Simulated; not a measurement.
**In2GaP3 and its competing phases**

Theory: DFT PBE, scalar-relativistic, plane waves, PAW. Settings: cutoff 420 eV, Γ-centred meshes spaced at most about 0.3 Å⁻¹ (2π included), Gaussian smearing. No spin polarisation.

The zero of energy is the elements' standard structures at the same level; no fitted shifts are applied. The references include black phosphorus.

Temperature and zero-point effects are left out. The reference form of P is held partly by dispersion forces, which this level lacks.

The competitors are the elements and 7 reference phases of this chemical system (from databases or known types: GaP, In3Ga, InGa, InGa3, InGaP2, InP, InP3), relaxed at the same level; other known phases may be missing.

The candidate was reached from: In and Ga ordered on zinc blende sites.

Space group P3m1 (No. 156). a = 4.107 Å, b = 4.107 Å, c = 10.098 Å, α = 90.00°, β = 90.00°, γ = 120.00°
```tsv
atom	site	symmetry	x	y	z
In	1a	3m.	0.0000	0.0000	0.9932
In	1c	3m.	0.6667	0.3333	0.3390
Ga	1b	3m.	0.3333	0.6667	0.6657
P	1a	3m.	0.0000	0.0000	0.7376
P	1b	3m.	0.3333	0.6667	0.4298
P	1c	3m.	0.6667	0.3333	0.0847
```

The lowest competing mixture at this composition:

```tsv
phase	space group	source	share of atoms	ΔE_f (eV/atom)
GaP	F-43m (No. 216)	Materials Project	0.3333	-0.432
InP	F-43m (No. 216)	Materials Project	0.6667	-0.245
```

Q: What are the hull's energy here, the candidate's formation energy and its margin?

A: The hull lies at -0.307 eV/atom, the weighted sum of the last column. The candidate has -0.276 eV/atom, which is 31 meV/atom above it. The candidate matches no cell in the subsets of the Crystallography Open Database and the Materials Project at hand. Such a margin is small enough for a metastable phase. Checks: no imaginary mode on a 2×2×1 q mesh.
